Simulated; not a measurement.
Be2CdSe3 under compression: one row to predict

It was reached by relaxing an invented guess, and it needn't be the stable form of this composition.

The calculation used DFT PBE, scalar-relativistic, plane waves, PAW. Settings of the last relaxation (12-atom cell): 420 eV, 6×6×4 k points, Gaussian smearing of 0.02 eV, no spin polarisation.

```cif
data_structure
_symmetry_space_group_name_H-M 'Cmc2_1'
_symmetry_Int_Tables_number 36
_cell_length_a 11.6438
_cell_length_b 6.7340
_cell_length_c 6.3245
_cell_angle_alpha 90.000
_cell_angle_beta 90.000
_cell_angle_gamma 90.000
_cell_volume 495.90
loop_
_atom_site_label
_atom_site_type_symbol
_atom_site_symmetry_multiplicity
_atom_site_Wyckoff_symbol
_atom_site_fract_x
_atom_site_fract_y
_atom_site_fract_z
_atom_site_occupancy
Be1 Be 8 b 0.32734 0.84136 0.49301 1
Cd1 Cd 4 a 0.50000 0.67685 0.99638 1
Se1 Se 8 b 0.69036 0.85384 0.13525 1
Se2 Se 4 a 0.50000 0.28701 0.07711 1
```

The cell was set to several volumes, with shape and atoms relaxed at each where symmetry leaves them free. Pressure is positive in compression, and energies count from the lowest row.

```
row  V (Å³/atom)  P (GPa)  ΔE (meV/atom)  gap on mesh (eV)
  1       18.183    10.50           72.9              2.75
  2       18.803     7.23           38.8              2.69
  3       19.423        ?              ?                 ?
  4       20.043     2.05            3.9              2.46
  5       20.663     0.00            0.0              2.35
  6       21.282    -1.76            3.5              2.24
  7       21.902    -3.26           13.3              2.13
  8       22.729    -4.95           34.6              1.99
```

Question: Find B = −V·ΔP/ΔV from rows 4 and 6 and from rows 1 and 2, and from the two its slope B′ and its value B0 at zero pressure.

Answer: Rows 4 and 6 give −(20.043 + 21.282)/2 × (-1.76 − (2.05))/(21.282 − 20.043) = 63.5 GPa at a mean pressure of 0.14 GPa. Rows 1 and 2 give −(18.183 + 18.803)/2 × (7.23 − (10.50))/(18.803 − 18.183) = 97.5 GPa at a mean pressure of 8.87 GPa. So B′ = (97.5 − 63.5)/(8.87 − (0.14)) = 3.89 and B0 = 63.5 − 3.89 × (0.14) = 63.0 GPa. A third-order Birch–Murnaghan fit to all the energies gives B0 = 63.2 GPa and B′ = 4.1.

Question: Estimate the pressure and energy of row 3.

Answer: From row 5, V0 = 20.663 × (1 + (0.00)/63.0) = 20.663 Å³/atom. Murnaghan's form P = (B0/B′)·[(V0/V)^B′ − 1] gives (63.0/3.89) × [(20.663/19.423)^3.89 − 1] = 4.41 GPa; the computed pressure is 4.44 GPa, so the estimate is off by -0.03 GPa. The work of compression from row 4, with the mean of the two pressures, gives ΔE = 3.9 + (4.41 + 2.05)/2 × (20.043 − 19.423)/160.2 × 1000 = 16.4 meV/atom (1 eV/Å³ = 160.2 GPa); the computed value is 16.3 meV/atom.

Question: Fit the gap against pressure through the other rows and estimate it at the computed pressure of row 3.

Answer: Over the 7 rows the mean pressure is 1.4014 GPa and the mean gap is 2.373 eV. The sums of products of deviations are S_xx = 191.2 and S_xy = 9.352, so the slope is 9.352/191.2 = 0.04891 (r = 0.98, rms misfit 0.05 eV). At 4.44 GPa the line gives 2.373 + (0.04891) × (4.44 − 1.4014) = 2.52 eV. The computed value is 2.57 eV, so the line is off by -0.05 eV, less than the largest miss among the fitted rows (0.07 eV).

Kohn–Sham gaps at this level usually fall short of measured ones. All volumes keep the k mesh of the relaxed cell. A later test with randomly moved atoms came back to the same energy, though modes that don't fit the test's cell weren't probed.

Wall time of the runs with 12 atoms in the input, where recorded: PBE cell relaxation (2 runs), 72 s to 8.3 min each; PBE fixed-volume relaxation (7 runs), 4.4 to 6.7 min each. They ran on one thread of Arm Neoverse V1. Launch command: `dft run input.yaml --threads 1 --pin off --max-ram 2560MiB --backend cpu --events-out ev --progress --plain --runs-dir out`. This isn't a like-for-like benchmark. The hosts were shared, so the times are rough. The program was a development build.
